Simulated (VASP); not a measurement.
# BeTe in VASP: a series of runs, part 2 of 2

VASP 6.6.1. Earlier steps stand in the parts before.

## Step 5: Molecular dynamics, PBEsol

INCAR

```
PREC = Accurate
ENCUT = 520
EDIFF = 1E-5
ISMEAR = 1
SIGMA = 0.15
LREAL = F
LASPH = T
NELM = 100
ALGO = Normal
ISIF = 2
LWAVE = F
LCHARG = F
GGA = PS
IBRION = 0
NSW = 40
POTIM = 0.5
TEBEG = 300.0
TEEND = 300.0
ISYM = 0
NELMIN = 4
RANDOM_SEED = 583382 0 0
MDALGO = 1
ANDERSEN_PROB = 0.0
```

KPOINTS

```
regular mesh
0
Gamma
  4 4 1
```

POSCAR

```
BeTe
1.0
   -3.8564580000      0.0000000000      0.0000000000
   -1.8739070000      3.2513610000      0.0000000000
    0.0000000000      0.0000000000    -18.9348350000
Be Te
3 3
Direct
    0.6929780000      0.6874360000      0.8595130000
    0.3073990000      0.4276900000      0.6893660000
    0.8972350000      0.1027120000      0.5275870000
    0.7251280000      0.7080100000      0.9791990000
    0.3485670000      0.4008110000      0.8099040000
    0.9663620000      0.0965850000      0.6503830000
```

Potentials or basis: VASP PAW PBE potentials, release 64 (Be, Te).

On the command line:

```bash
$ cat potpaw_PBE.64/Be/POTCAR potpaw_PBE.64/Te/POTCAR > POTCAR
$ mpirun -np 1 vasp_std > vasp.out
```

OUTCAR:

```text
PREC = Accurate
   ENCUT = 520
   EDIFF = 1E-5
   ISMEAR = 1
   LREAL = F
   LASPH = T
   NELM = 100
   ISIF = 2
   GGA = PS
   IBRION = 0
   NSW = 40
   POTIM = 0.5
   TEBEG = 300.0
   ISYM = 0
   NELMIN = 4

 ion  position               nearest neighbor table
   1  0.693  0.687  0.860-   4 2.27   5 2.29   5 2.39   5 2.50
   2  0.307  0.428  0.689-   5 2.29   6 2.30   6 2.32   6 2.33
   3  0.897  0.103  0.528-   6 2.34
   4  0.725  0.708  0.979-   1 2.27
   5  0.349  0.401  0.810-   2 2.29   1 2.29   1 2.39   1 2.50   6 3.66
   6  0.966  0.097  0.650-   2 2.30   2 2.32   2 2.33   3 2.34   5 3.66

IMPORTANT INFORMATION: All symmetrisations will be switched off!
NOSYMM: (Re-)initialisation of all symmetry stuff for point group C_1.

----------------------------------------------------------------------------------------

                                     Primitive cell

  volume of cell :     237.4189

  direct lattice vectors                    reciprocal lattice vectors
    -3.856458000  0.000000000  0.000000000    -0.259305300 -0.149449421  0.000000000
    -1.873907000  3.251361000  0.000000000     0.000000000  0.307563510  0.000000000
     0.000000000  0.000000000-18.934835000     0.000000000  0.000000000 -0.052812713

  length of vectors
     3.856458000  3.752715790 18.934835000     0.299289773  0.307563510  0.052812713

  position of ions in fractional coordinates (direct lattice)
     0.692978000  0.687436000  0.859513000
     0.307399000  0.427690000  0.689366000
     0.897235000  0.102712000  0.527587000
     0.725128000  0.708010000  0.979199000
     0.348567000  0.400811000  0.809904000
     0.966362000  0.096585000  0.650383000

  ion indices of the primitive-cell ions
   primitive index   ion index
                 1           1
                 2           2
                 3           3
                 4           4
                 5           5
                 6           6

----------------------------------------------------------------------------------------

 KPOINTS: regular mesh

Automatic generation of k-mesh.
 Grid dimensions read from file:
 generate k-points for:    4    4    1

 Generating k-lattice:

  Cartesian coordinates                     Fractional coordinates (reciprocal lattice)
    -0.064826325 -0.037362355  0.000000000     0.250000000  0.000000000  0.000000000
     0.000000000  0.076890877  0.000000000     0.000000000  0.250000000  0.000000000
     0.000000000  0.000000000 -0.052812713     0.000000000  0.000000000  1.000000000

  Length of vectors
     0.074822443  0.076890877  0.052812713

  Shift w.r.t. Gamma in fractional coordinates (k-lattice)
     0.000000000  0.000000000  0.000000000

 Subroutine IBZKPT returns following result:
 ===========================================

 Found     10 irreducible k-points:

 Following reciprocal coordinates:
            Coordinates               Weight
  0.000000  0.000000  0.000000      1.000000
  0.250000 -0.000000  0.000000      2.000000
  0.500000 -0.000000  0.000000      1.000000
  0.000000  0.250000  0.000000      2.000000
  0.250000  0.250000  0.000000      2.000000
  0.500000  0.250000  0.000000      2.000000
 -0.250000  0.250000  0.000000      2.000000
  0.000000  0.500000  0.000000      1.000000
  0.250000  0.500000  0.000000      2.000000
  0.500000  0.500000  0.000000      1.000000
   k-points           NKPTS =     10   k-points in BZ     NKDIM =     10   number of bands    NBANDS=     16
   number of dos      NEDOS =    301   number of ions     NIONS =      6
   total plane-waves  NPLWV = 120960
   dimension x,y,z NGX =    30 NGY =   28 NGZ =  144
   dimension x,y,z NGXF=    60 NGYF=   56 NGZF=  288
   ions per type =               3   3
   NGX,Y,Z   is equivalent  to a cutoff of  12.93, 12.40, 12.64 a.u.
   NGXF,Y,Z  is equivalent  to a cutoff of  25.87, 24.81, 25.29 a.u.
 SYSTEM =  unknown system
   PREC   = accura    normal or accurate (medium, high low for compatibility)
   ISTART =      0    job   : 0-new  1-cont  2-samecut
   ICHARG =      2    charge: 1-file 2-atom 10-const
   ISPIN  =      1    spin polarized calculation?
   LNONCOLLINEAR =      F non collinear calculations
   LSORBIT =      F    spin-orbit coupling
   LASPH  =      T    aspherical Exc in radial PAW
   ENCUT  =  520.0 eV  38.22 Ry    6.18 a.u.   7.17  6.98 35.21*2*pi/ulx,y,z
   NELM   =    100;   NELMIN=  4; NELMDL= -5     # of ELM steps
   EDIFF  = 0.1E-04   stopping-criterion for ELM
   LREAL  =      F    real-space projection
   EDIFFG = 0.1E-03   stopping-criterion for IOM
   NSW    =     40    number of steps for IOM
   IBRION =      0    ionic relax: 0-MD 1-quasi-New 2-CG
   NFREE  =      0    steps in history (QN), initial steepest desc. (CG)
   ISIF   =      2    stress and relaxation
   ISYM   =      0    0-nonsym 1-usesym 2-fastsym
   POTIM  = 0.5000    time-step for ionic-motion
   TEBEG  =  300.0;   TEEND  = 300.0 temperature during run
   PSTRESS=    0.0 pullay stress
   NELECT =      24.0000    total number of electrons
   NUPDOWN=      -1.0000    fix difference up-down
   EMIN   =  10.00;   EMAX   =-10.00  energy-range for DOS
   EFERMI =   0.00;   METHOD = LEGACY
   ISMEAR =     1;   SIGMA  =   0.15  broadening in eV -4-tet -1-fermi 0-gaus
   EFERMI_NEDOS =   21; number of points for ismear=-14 and -15
   IALGO  =     38    algorithm
   IMIX   =      4    mixing-type and parameters
     AMIX     =   0.40;   BMIX     =  1.00
     AMIX_MAG =   1.60;   BMIX_MAG =  1.00
  volume/ion in A,a.u.               =      39.57       267.03
  Fermi-wavevector in a.u.,A,eV,Ry     =   0.762618  1.441138  7.912952  0.581586
  Thomas-Fermi vector in A             =   1.862118
   LORBIT       =      0    0 simple, 1 ext, 2 COOP (PROOUT), +10 PAW based schemes
   GGA     = PS    functional components
   LHFCALC =     F    Hartree Fock is set to
   AEXX    =    0.0000 exact exchange contribution
   IVDW    =     0    specifies the selected vdW correction
   LEPSILON=     F    determine dielectric tensor
   LRPA    =     F    only Hartree local field effects (RPA)
 molecular dynamics for ions
 non-spin polarized calculation
 Methfessel and Paxton  Order N= 1 SIGMA  =   0.15
  energy-cutoff  :      520.00
  volume of cell :      237.42
 maximum number of plane-waves:      6418
 NGX is ok and might be reduce to    30
   NGX = 15   NGY = 13   NGZ = 71

--------------------------------------- Ionic step        1  -------------------------------------------

 number of electron      24.0000000 magnetization

 Free energy of the ion-electron system (eV)
  ---------------------------------------------------
  ext. energy  EPLUGINS =         0.00000000
  ---------------------------------------------------
  free energy    TOTEN  =       -19.92485752 eV

  energy without entropy =      -19.90742677  energy(sigma->0) =      -19.91904727

------------------------ aborting loop because EDIFF is reached ----------------------------------------

  FORCE on cell =-STRESS in cart. coord.  units (eV):
  Direction    XX          YY          ZZ          XY          YZ          ZX
  --------------------------------------------------------------------------------------
  -------------------------------------------------------------------------------------
  Total        0.2215908      0.2142209      5.8646207     -0.6426256     -0.8151223     -0.2373613
  in kB        1.4953641      1.4456300     39.5763001     -4.3366393     -5.5007009     -1.6017884
  external PRESSURE =      14.1724314 kB  Pullay stress =       0.0000000 kB
[... 127 lines left out ...]
  ENERGY OF THE ELECTRON-ION-THERMOSTAT SYSTEM (eV)
  ---------------------------------------------------
% ion-electron   TOTEN  =       -19.921266  see above
  kinetic energy EKIN   =         0.189251
  kin. lattice  EKIN_LAT=         0.000000  (temperature  292.82 K)
  nose potential ES     =         0.000000
  nose kinetic   EPS    =         0.000000
  ---------------------------------------------------
  total energy   ETOTAL =       -19.732015 eV

[... ionic steps 4 to 37 ...]

--------------------------------------- Ionic step       38  -------------------------------------------

 number of electron      24.0000000 magnetization

------------------------ aborting loop because EDIFF is reached ----------------------------------------
[... 95 lines left out ...]
--------------------------------------- Ionic step       40  -------------------------------------------

 number of electron      24.0000000 magnetization

 Free energy of the ion-electron system (eV)
  ---------------------------------------------------
  ext. energy  EPLUGINS =         0.00000000
  ---------------------------------------------------
  free energy    TOTEN  =       -20.00701374 eV

  energy without entropy =      -19.99046908  energy(sigma->0) =      -20.00149885

 E-fermi :   0.8622     XC(G=0):  -6.0319

 val. band max:        0.8479868108   @ k =  -0.2500   0.2500   0.0000
 cond. band min:       0.8641874829   @ k =   0.2500   0.5000   0.0000
 fundamental gap:      0.0162006720
 Fermi energy:         0.8621652512

 k-point     1 :       0.0000    0.0000    0.0000
  band No.  band energies     occupation
      1     -12.5840      2.00000
      2     -11.5256      2.00000
      3     -10.1662      2.00000
      4      -5.2597      2.00000
      5      -3.1519      2.00000
      6      -1.1390      2.00000
[... 218 lines left out ...]
  ENERGY OF THE ELECTRON-ION-THERMOSTAT SYSTEM (eV)
  ---------------------------------------------------
% ion-electron   TOTEN  =       -20.007014  see above
  kinetic energy EKIN   =         0.274995
  kin. lattice  EKIN_LAT=         0.000000  (temperature  425.49 K)
  nose potential ES     =         0.000000
  nose kinetic   EPS    =         0.000000
  ---------------------------------------------------
  total energy   ETOTAL =       -19.732018 eV
```

It took 7 min on 1 thread of Intel Xeon Platinum 8488C (Sapphire Rapids), shared host; peak memory 0.4 GiB.

Step by step:
```csv
step,potential energy change (eV),largest force (eV/Å),pressure (GPa),volume (Å³),temperature (K)
1,0.0000,1.2371,1.42,237.42,298
2,0.0019,1.2382,1.42,237.42,296
3,0.0036,1.2377,1.42,237.42,293
4,0.0051,1.2368,1.43,237.42,290
5,0.0064,1.2339,1.43,237.42,288
6,0.0074,1.2301,1.44,237.42,287
7,0.0083,1.2251,1.44,237.42,286
8,0.0089,1.2188,1.44,237.42,285
9,0.0092,1.2114,1.44,237.42,284
10,0.0093,1.2026,1.44,237.42,284
11,0.0092,1.1927,1.43,237.42,284
12,0.0088,1.1818,1.43,237.42,285
13,0.0082,1.1696,1.43,237.42,286
14,0.0072,1.1564,1.42,237.42,287
15,0.0061,1.1421,1.42,237.42,289
16,0.0047,1.1268,1.41,237.42,291
17,0.0030,1.1107,1.41,237.42,294
18,0.0011,1.0937,1.40,237.42,297
19,-0.0011,1.0760,1.39,237.42,300
20,-0.0035,1.0577,1.38,237.42,304
21,-0.0062,1.0388,1.37,237.42,308
22,-0.0090,1.0195,1.36,237.42,312
23,-0.0121,0.9998,1.35,237.42,317
24,-0.0154,0.9799,1.34,237.42,322
25,-0.0188,0.9597,1.33,237.42,328
26,-0.0225,0.9395,1.32,237.42,333
27,-0.0263,0.9193,1.30,237.42,339
28,-0.0302,0.8991,1.29,237.42,345
29,-0.0343,0.8791,1.27,237.42,351
30,-0.0385,0.8592,1.26,237.42,358
31,-0.0427,0.8428,1.24,237.42,364
32,-0.0471,0.8301,1.22,237.42,371
33,-0.0515,0.8174,1.21,237.42,378
34,-0.0560,0.8047,1.19,237.42,385
35,-0.0604,0.7920,1.17,237.42,392
36,-0.0649,0.7793,1.15,237.42,399
37,-0.0693,0.7667,1.13,237.42,406
38,-0.0737,0.7542,1.11,237.42,412
39,-0.0780,0.7419,1.09,237.42,419
40,-0.0822,0.7298,1.07,237.42,426
```

Caveat: the k mesh is coarse (spacing up to 0.48 Å⁻¹), so the values aren't converged; the PAW data sets were made with another functional, which shifts forces and pressure a little.
